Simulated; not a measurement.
# A series in volume per atom on FeAs

All results are calculated. Periodic Kohn-Sham DFT of a crystal at fixed atoms; pressure and stress are positive in compression; the energy is the free energy less that of spherical unpolarised free atoms; site moments are those in the method's own spheres, positive along +z.

Cell of the first row (space group Fm-3m, No. 225):
```
FeAs
1.0
      0.0000     2.4410     2.4410
      2.4410     0.0000     2.4410
      2.4410     2.4410     0.0000
Fe As
1 1
Direct
  0.00000 0.00000 0.00000
  0.50000 0.50000 0.50000
```

Settings of every row: method all-electron LAPW; functional PBE; relativity scalar; k mesh 15x15x15; filling fermi-dirac; smearing width 0.05 eV; basis error target 1 meV/atom; nucleus gaussian.

Atom:
| element | start moment (bohr magneton) |
| --- | --- |
| Fe | 3 |
| As | 0 |

Limits: the cell comes from a prototype or a list of computed structures and needn't be the stable phase; with one magnetic atom in the cell only parallel moments are possible.

| row | volume per atom (Å³) | pressure (GPa) | energy less free atoms (eV/atom) | cell moment (bohr magneton) |
| --- | --- | --- | --- | --- |
| 1 | 14.544 | 6.258 | -6.6429 | 2.144 |
| 2 | 15 | ? | ? | ? |
| 3 | 15.464 | 0.018 | -6.6598 | 2.412 |
| 4 | 15.928 | -2.39 | -6.6562 | 2.538 |
| 5 | 16.392 | -4.429 | -6.6463 | 2.658 |

Question: what pressure and energy less free atoms should row 2 give?

Worked fit of pressure. Take u = (V_r/V)^(2/3) − 1 with V_r = 15.696 Å³ an atom, which is twice the finite (Eulerian) strain; such expansions in the strain, on which the Birch-Murnaghan equation of state is built, carry the rest volume and the bulk modulus. The shown rows have u = 0.05213, 0.00998, -0.00973, -0.02851. Least squares give pressure = −1.2417 + 123.028 × u + 399.29 × u² GPa; a straight line predicts inner rows, each left out in turn, worse (root mean square 0.4 against 0.022 GPa). The rows lie off it by 0.001, -0.008, 0.011, -0.004 (root mean square 0.0071 GPa). The pressure vanishes at u = 0.0098, or V = 15.47 Å³ an atom, and there the bulk modulus at fixed shape and fractions is B = −V dP/dV = (2/3)(1 + u) dP/du = 88.1 GPa. The withheld row has u = 0.0307, so the fit gives −1.2417 + 123.028 × (0.0307) + 399.29 × (0.0307)² = 2.912 GPa.

The calculation gave 2.853 GPa. The fit lies 0.059 GPa (2.1 % of the value, 0.55 % of the column's range) above it; its largest miss of a shown row is 0.011 GPa.

Worked fit of energy less free atoms. Take u = (V_r/V)^(2/3) − 1 with V_r = 15.696 Å³ an atom, which is twice the finite (Eulerian) strain; such expansions in the strain, on which the Birch-Murnaghan equation of state is built, carry the rest volume and the bulk modulus. The shown rows have u = 0.05213, 0.00998, -0.00973, -0.02851. Least squares give energy less free atoms = −6.65889 − 0.1779 × u + 9.293 × u² eV/atom; a straight line predicts inner rows, each left out in turn, worse (root mean square 0.0092 against 0.00017 eV/atom). The rows lie off it by 0.0000, -0.0001, 0.0001, 0.0000. Its lowest point lies at u = 0.0096, or V = 15.47 Å³ an atom, and the curvature there gives the bulk modulus at fixed shape and fractions, B = (4/9)(1 + u)² E″(u)/V = 87.2 GPa. The withheld row has u = 0.0307, so the fit gives −6.65889 − 0.1779 × (0.0307) + 9.293 × (0.0307)² = -6.6556 eV/atom.

The calculation gave -6.6557 eV/atom. The fit lies 0.0001 eV/atom (0.59 % of the column's range) above it, one unit of the last digit.

The other values of row 2: cell moment 2.277 bohr magneton.

Cost: 5 timed runs behind this (inputs of 2 atoms) took 87 to 97 s of wall time each (median 88 s), on one thread (processor not recorded). The program was a development build.
